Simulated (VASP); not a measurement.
# C₃H₆: relaxation of the atoms

C₃H₆, molecule in box, 9 atoms in the cell. PBE; PAW potentials C, H (PBE set).

## Input

INCAR:
```
SYSTEM = H2C
GGA = PE
PREC = Accurate
ENCUT = 500
EDIFF = 1E-6
ISMEAR = 0
SIGMA = 0.02
LREAL = .FALSE.
LASPH = .TRUE.
ALGO = Normal
NELM = 100
IBRION = 2
NSW = 80
EDIFFG = -0.01
ISIF = 2
NCORE = 2
LWAVE = .FALSE.
LCHARG = .FALSE.
```

KPOINTS:
```
k-points
0
Gamma
  1 1 1
```

POSCAR:
```
H2C
1.0
   11.0000000000      0.0000000000      0.0000000000
    0.0000000000     11.0000000000      0.0000000000
    0.0000000000      0.0000000000     10.0000000000
C H
3 6
Direct
    0.4410000000      0.4453990000      0.5008360000
    0.5708120000      0.4258730000      0.4995690000
    0.5211150000      0.5544770000      0.4982700000
    0.3931870000      0.4320520000      0.4082120000
    0.3866340000      0.4304260000      0.5889730000
    0.6121440000      0.3933490000      0.5906060000
    0.6145960000      0.3921090000      0.4089660000
    0.5367310000      0.6085190000      0.4079070000
    0.5335880000      0.6085100000      0.5949530000
```

Commands:
```
cat potpaw_PBE.64/C/POTCAR potpaw_PBE.64/H/POTCAR > POTCAR
mpirun -np 4 vasp_gam > vasp.out
```

## Result

- Ionic steps: 24
- SCF steps in all: 179

Ionic steps:

| Step | Energy (eV) | Largest force (eV/A) | SCF steps |
|---|---|---|---|
| 1 | -48.28194 | 2.2222 | 25 |
| 2 | -47.79854 | 8.1551 | 16 |
| 3 | -48.38766 | 0.9620 | 16 |
| 4 | -48.40523 | 1.0025 | 15 |
| 5 | -48.43087 | 0.6363 | 14 |
| 6 | -48.42462 | 1.2596 | 14 |
| 7 | -48.43801 | 0.2079 | 12 |
| 8 | -48.44003 | 0.2741 | 11 |
| 9 | -48.44023 | 0.1921 | 4 |
| 10 | -48.44163 | 0.1763 | 5 |
| 15 | -48.44226 | 0.0552 | 3 |
| 16 | -48.44237 | 0.0359 | 3 |
| 17 | -48.44240 | 0.0279 | 3 |
| 18 | -48.44244 | 0.0215 | 3 |
| 19 | -48.44244 | 0.0319 | 3 |
| 20 | -48.44248 | 0.0214 | 2 |
| 21 | -48.44251 | 0.0214 | 3 |
| 22 | -48.44253 | 0.0125 | 3 |
| 23 | -48.44254 | 0.0158 | 2 |
| 24 | -48.44255 | 0.0098 | 2 |

VASP 6.6.1 took 290 s on 4 cores (Intel Xeon Platinum 8375C @ 2.90GHz (Ice Lake)), a shared host.
